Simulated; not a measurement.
# RbCl (CsCl type): other levels of theory at one geometry

One table from this session's results is given with a row withheld; the runs are named, their logs left out.

Program: an electronic-structure code. Level of theory: DFT at several levels, plane waves, PAW. These are calculated values, not measurements.

1 further run of the same task is left out (it didn't finish).

## The starting structure

Symmetry: Pm-3m, No. 221, cubic system. The conventional cell has a = 4.001 Å, b = 4.001 Å, c = 4.001 Å, α = 90.00°, β = 90.00°, γ = 90.00°. Rb (site symmetry m-3m) is surrounded by 8 Cl at 3.47 Å. Around Cl (site symmetry m-3m) lie 8 Rb at 3.47 Å.

Coordinates:

```cif
data_structure
_symmetry_space_group_name_H-M 'Pm-3m'
_symmetry_Int_Tables_number 221
_cell_length_a 4.0013
_cell_length_b 4.0013
_cell_length_c 4.0013
_cell_angle_alpha 90.000
_cell_angle_beta 90.000
_cell_angle_gamma 90.000
_cell_volume 64.06
loop_
_atom_site_label
_atom_site_type_symbol
_atom_site_symmetry_multiplicity
_atom_site_Wyckoff_symbol
_atom_site_fract_x
_atom_site_fract_y
_atom_site_fract_z
_atom_site_occupancy
Rb1 Rb 1 a 0.00000 0.00000 0.00000 1
Cl1 Cl 1 b 0.50000 0.50000 0.50000 1
```

This cell comes from an earlier session at PBE: 32.032 Å³/atom at 0.01 GPa, on a 10×10×10 mesh, mesh gap 4.76 eV.

Levels to run: PBE+SOC; r²SCAN; PBEsol; LDA; HSE06. Hardware: 2 threads of Arm Neoverse V1, shared host.

The first run:

File input.yaml:

```yaml
crystal:
  lattice:
    - [4.0013387617, 0.0, 0.0]
    - [0.0, 4.0013387617, 0.0]
    - [0.0, 0.0, 4.0013387617]
  atoms:
    - { symbol: Rb, position: [0.0, 0.0, 0.0] }
    - { symbol: Cl, position: [0.5, 0.5, 0.5] }
basis:
  ecutwfc: 420
  ecutrho_ratio: 4
kpoints:
  mp_grid: { grid: [10, 10, 10] }
hamiltonian:
  xc: pbe
scf:
  occupations: { method: gaussian, width: 0.05 }
output:
  forces: true
  stress: true
  eigenvalues: true
  populations: true
  dos: { projected: true, de: 0.02 }
  write_density: true
  write_potential: true
  elf: true
  volumetric_format: npy
magnetization:
  noncollinear: true
  spin_orbit: true
```

Command:

```sh
dft run input.yaml --threads 2 --pin off --max-ram 2662MiB --backend cpu --events-out ev --progress --plain --runs-dir out
```

Among the steps run: PBE+SOC; r²SCAN; PBEsol; LDA; HSE06.

One of the session's tables, all rows but one given; the rest of the session is left out.

| level | gap on the mesh (eV) | pressure (GPa) |
| --- | --- | --- |
| PBE | 4.76 | 0.0 |
| LDA | ? | ? |
| PBEsol | 4.57 | -1.4 |
| PBE+SOC | 4.75 | 0.0 |
| r²SCAN | 5.51 | -0.9 |
| HSE06 | 6.08 | -0.4 |

Q: Estimate the row for LDA from the others.

As computed: gap on the mesh (eV): 4.32; pressure (GPa): -2.9. In the column «gap on the mesh (eV)» it is the lowest.

The pressure runs from -2.9 GPa (LDA) to 0.0 GPa (PBE); a negative pressure means that level wants a smaller cell, a positive one a larger cell. The gap is widest with HSE06 (6.08 eV) and narrowest with LDA (4.32 eV). Total energies of different levels have different zeros and can't be compared.

Limits of these values: Warnings in the runs' records: stress scf threshold loose, stress exchange threshold loose.

Wall times with 2 atoms in the input: LDA single point, 1.9 s; PBEsol single point, 2 s; r2SCAN single point, 4.5 s; PBE single point, 9.8 s; HSE06 single point, 9.9 s; PBE single point with spin-orbit coupling, 13 s. They ran on 2 threads of Arm Neoverse V1. This isn't a like-for-like benchmark. The machines were shared with other jobs. The program was a development build.
